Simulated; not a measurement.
Trial structures of In6As: starts and ends

These are results of DFT PBE, scalar-relativistic, plane waves, PAW, not measurements. All cells share a 420 eV cutoff and Γ-centred k meshes spaced about 0.3 Å⁻¹ or finer (0.25 for metals, 2π included). No spin polarisation in the final relaxations.

Each guess was relaxed in cell and atoms at zero pressure, within the symmetry of its start. Temperature and zero-point effects are left out. Coordination counts In atoms around As (those within 1.25 times the shortest such distance or 1.15 times the sum of covalent radii; a plus sign parts nearer from farther groups; the shortest distance is added where it is long for a bond).

```
guess                            made from  start group  V start (Å³/atom)  end group  V end (Å³/atom)  coordination at the end  gap on mesh (eV)  E over the lowest end (meV/atom)
    1  a cell proposed by chemical analogy       P4/nmm               24.1     P4/nmm             28.0                   As 4+4                 0                                 5
    2                           MoCl6 type        P-31m               24.8      P-31m             28.3                     As 6                 0                                24
    3                           Zn6Mo type        Fm-3m               26.5      Fm-3m             28.2         As 12 from 3.3 Å                 0                                70
    4                            CrF6 type          R-3               27.2        R-3             27.3                     As 6                 0                                 0
    5                          random cell        P-3m1               29.0          ?                ?                        ?                 ?                                 ?
    6  a cell proposed by chemical analogy          R-3               24.1        R-3             28.0                     As 6                 0                                14
```

Guess 5 as it starts:

```yaml
crystal:
  lattice:
    - [6.77032, 0.00000, 0.00000]
    - [-3.38516, 5.86327, 0.00000]
    - [0.00000, 0.00000, 5.11881]
  atoms:
    - { symbol: In, position: [0.33333, 0.66667, 0.22348] }
    - { symbol: In, position: [0.66667, 0.33333, 0.77652] }
    - { symbol: In, position: [0.50000, 0.00000, 0.50000] }
    - { symbol: In, position: [0.00000, 0.50000, 0.50000] }
    - { symbol: In, position: [0.50000, 0.50000, 0.50000] }
    - { symbol: In, position: [0.00000, 0.00000, 0.00000] }
    - { symbol: As, position: [0.00000, 0.00000, 0.50000] }
```

Task: Predict the end of this guess and its energy over the lowest end.

Result: It ends in space group P6/mmm (No. 191), with a = 6.177 Å, c = 5.810 Å, 27.4 Å³/atom and no gap. It lies 67 meV/atom over the lowest end, above guess 2 and within the noise of guess 3. Counting In atoms around As, this end has As 8 and the lowest (guess 4) has As 6.

```yaml
crystal:
  lattice:
    - [6.17666, 0.00000, 0.00000]
    - [-3.08833, 5.34914, 0.00000]
    - [0.00000, 0.00000, 5.81011]
  atoms:
    - { symbol: In, position: [0.33333, 0.66667, 0.00000] }
    - { symbol: In, position: [0.66667, 0.33333, 0.00000] }
    - { symbol: In, position: [0.50000, 0.00000, 0.50000] }
    - { symbol: In, position: [0.00000, 0.50000, 0.50000] }
    - { symbol: In, position: [0.50000, 0.50000, 0.50000] }
    - { symbol: In, position: [0.00000, 0.00000, 0.00000] }
    - { symbol: As, position: [0.00000, 0.00000, 0.50000] }
```

Energies over the elements count from the elements' standard structures at the same level, with no fitted energy shifts.

Task: Is the lowest end bound against the elements?

Result: Too close to call: its formation energy is +0.01 eV/atom. The formation energy is too near zero to say whether this cell lies below the elements.

For metals, differences of a few meV/atom aren't resolved. A magnetic state wasn't ruled out in cells without spin, among them R-3 at 27.3 Å³/atom, R-3 at 28.0 Å³/atom, P-31m, P6/mmm, Fm-3m. The reference form of As is held partly by dispersion forces, which this level lacks. Cells relaxed within their symmetry can be saddle points. A lower structure may well exist outside this small set. Some types were kept out of the candidates beforehand, so the set may lack a known form.

Run times: 12 of the runs behind this (PBE cell relaxation; inputs of 7 to 14 atoms) took 11 s to 11 min of wall time each (median 97 s), on one thread of Intel Xeon at 2.7 GHz. Launch command: `dft run input.yaml --threads 1 --pin off --max-ram 2560MiB --backend cpu --events-out ev --progress --plain --runs-dir out`. The hosts were shared, and the program was a development build.
